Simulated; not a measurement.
Relaxing ScBi in the rocksalt type

First guess:

```
CELL_PARAMETERS angstrom
0.00000 3.09281 3.09281
3.09281 0.00000 3.09281
3.09281 3.09281 0.00000
ATOMIC_POSITIONS crystal
Sc 0.00000 0.00000 0.00000
Bi 0.50000 0.50000 0.50000
```

All numbers below come from DFT, PBE, PAW with the program's default frozen-core files, scalar-relativistic.

Cell and atoms relax within the symmetry of the start on a 10×10×10 k mesh with 0.05 eV Fermi–Dirac smearing.

The start is built from a prototype, known or not as a phase of this compound; the cutoff is 420 eV.

Spin–orbit coupling is left out, though it moves levels of the heavy atoms by tenths of an eV or more.

Problem. What is the pressure of the first guess?

Solution. -3.78 GPa.

Problem. What does it relax to?

Solution. a = 6.031 Å, b = 6.031 Å, c = 6.031 Å, α = 90.00°, β = 90.00°, γ = 90.00° (conventional cell), 27.42 Å³ per atom:
```
CELL_PARAMETERS angstrom
0.00000 3.01538 3.01538
3.01538 0.00000 3.01538
3.01538 3.01538 0.00000
ATOMIC_POSITIONS crystal
Sc 0.00000 0.00000 0.00000
Bi 0.50000 0.50000 0.50000
```

Problem. How much energy does the relaxation release?

Solution. 27 meV/atom.

Run time: the run behind this (2 atoms in its input) needed 6.2 s of wall time on one thread (processor not recorded). Command: `dft run input.yaml --threads 1 --pin off --max-ram 2048MiB --backend cpu --events-out ev --progress --plain --runs-dir out`. The program was a development build.
